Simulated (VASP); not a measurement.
TiS: single point with PBE+U

The system is TiS.

```
CELL_PARAMETERS angstrom
0.00000 2.96096 2.96096
2.96096 0.00000 2.96096
2.96096 2.96096 0.00000
ATOMIC_POSITIONS crystal
Ti 0.00000 0.00000 0.00000
S 0.25000 0.25000 0.25000
```

The cell comes from a database or a generator and needn't be the stable form of this composition.

- Program: VASP 6.6.1
- Task: single point
- Functional: PBE
- Potentials or basis: VASP PAW PBE potentials, release 64 (Ti_sv, S)
- Cutoff: 520 eV
- k mesh: 6 × 6 × 6
- Occupations: gaussian, width 0.05 eV
- Spin: collinear spin, ferromagnetic start
- Starting moments: [1.0, 0.0] μB
- Hubbard terms: Ti d U = 6 eV
- Further INCAR settings: ALGO = Fast; EDIFF = 1e-07; NBANDS = 20

The pressure is -6.7 GPa and the band gap on the k mesh is none (metal or under the smearing width). The net moment is 2.00 μB per cell and the site moments are Ti +1.56; S -0.15 μB. The valence electrons inside the program's atomic spheres are Ti 9.99; S 3.73.

Levels at points of the mesh, in eV from the Fermi level:
Spin up:
```tsv
k point	band 6	band 7	band 8	band 9	band 10	band 11	band 12	band 13	band 14	band 15
(0.00, 0.00, 0.00)	-4.38	-4.38	-4.38	-0.27	-0.05	-0.05	1.78	1.78	1.78	5.51
(0.50, 0.00, 0.00)	-5.69	-4.20	-4.20	-0.48	0.04	0.04	0.78	0.78	2.38	5.19
(0.50, 0.50, 0.00)	-5.65	-4.14	-4.14	-1.53	-0.04	0.02	0.02	0.47	3.07	5.03
```
Spin down:
```csv
k point,band 6,band 7,band 8,band 9,band 10,band 11
"(0.00, 0.00, 0.00)",-3.81,-3.81,-3.81,0.61,2.40,2.40
"(0.50, 0.00, 0.00)",-5.40,-3.79,-3.79,2.06,2.50,2.50
"(0.50, 0.50, 0.00)",-5.34,-3.95,-3.95,0.44,1.83,3.09
```

Eigenvalues of the final occupation matrices:
```tsv
site	spin	trace	eigenvalues
site 1 d	1	1.67	0.27 0.27 0.38 0.38 0.38
site 1 d	2	0.14	0.01 0.01 0.04 0.04 0.04
```

Run time: 53 s on 1 thread of Intel(R) Xeon(R) Platinum 8488C (Sapphire Rapids), on a shared host, peak memory 0.2 GiB.

The state reached can hang on the start; a lower one may exist.
